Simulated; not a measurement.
Level of theory: DFT PBE, scalar-relativistic, plane waves, PAW. Settings: cutoff 420 eV, Γ-centred meshes spaced at most about 0.3 Å⁻¹, and about 0.25 Å⁻¹ or finer for metals (2π included), Gaussian smearing. No spin polarisation in the final relaxations.

Temperature and zero-point effects are left out. All come from trial cells, and lower structures may exist.

**Question.** Which of these relaxed structures of NaGeN is the lowest in energy?
A. Space group Immm (No. 71), orthorhombic, a = 3.829 Å, b = 4.917 Å, c = 6.916 Å. Around Na lie 2 N at 2.46 Å, 4 Ge at 3.12 Å and 2 Ge at 3.46 Å; around Ge lie 2 N at 1.91 Å and 4 Na at 3.12 Å; around N lie 2 Ge at 1.91 Å and 2 Na at 2.46 Å.
B. Space group P-6m2 (No. 187), hexagonal, a = 3.621 Å, c = 4.393 Å. Na is surrounded by 6 Ge at 3.03 Å and 6 N at 3.03 Å; Ge is surrounded by 3 N at 2.09 Å and 6 Na at 3.03 Å; N has 3 Ge at 2.09 Å and 6 Na at 3.03 Å.
C. Space group P4/mmm (No. 123), tetragonal, a = 3.624 Å, c = 3.829 Å. Around Na lie 4 N at 2.56 Å and 8 Ge at 3.20 Å; Ge is surrounded by 2 N at 1.91 Å; around N lie 2 Ge at 1.91 Å and 4 Na at 2.56 Å.
D. Space group P4/nmm (No. 129), tetragonal, a = 4.011 Å, c = 5.651 Å. Around Na lie 2 N at 2.83 Å, 4 Na at 2.84 Å and 4 Ge at 2.95 Å; Ge is surrounded by 4 N at 2.11 Å and 4 Na at 2.95 Å; N has 4 Ge at 2.11 Å, 2 Na at 2.83 Å and 4 N at 2.84 Å.

**Answer.** C. It has space group P4/mmm (No. 123); the next, D, with space group P4/nmm (No. 129), lies 34 meV/atom higher. Counting Ge or N atoms around Na (for each partner element, those within 1.25 times its shortest distance or 1.15 times the sum of covalent radii, where it is the nearest in units of that sum or under 1.3; a plus sign parts groups by distance over the sum of covalent radii), the lowest has Na 12 and the next has Na 4+2. Even the lowest lies +0.28 eV/atom against the elements.

Cells relaxed within their symmetry can be saddle points. Some candidate types were left out of the draw beforehand, so a known form may be missing.

Time and hardware: 4 of the runs behind this (PBE cell relaxation; inputs of 3 to 6 atoms) took 1.7 to 9.6 min of wall time each, on one thread of Intel Xeon at 2.5 GHz (Skylake/Cascade Lake). Launch command: `dft run input.yaml --threads 1 --pin off --max-ram 2560MiB --backend cpu --events-out ev --progress --plain --runs-dir out`. The hosts were shared, and the program was a development build.
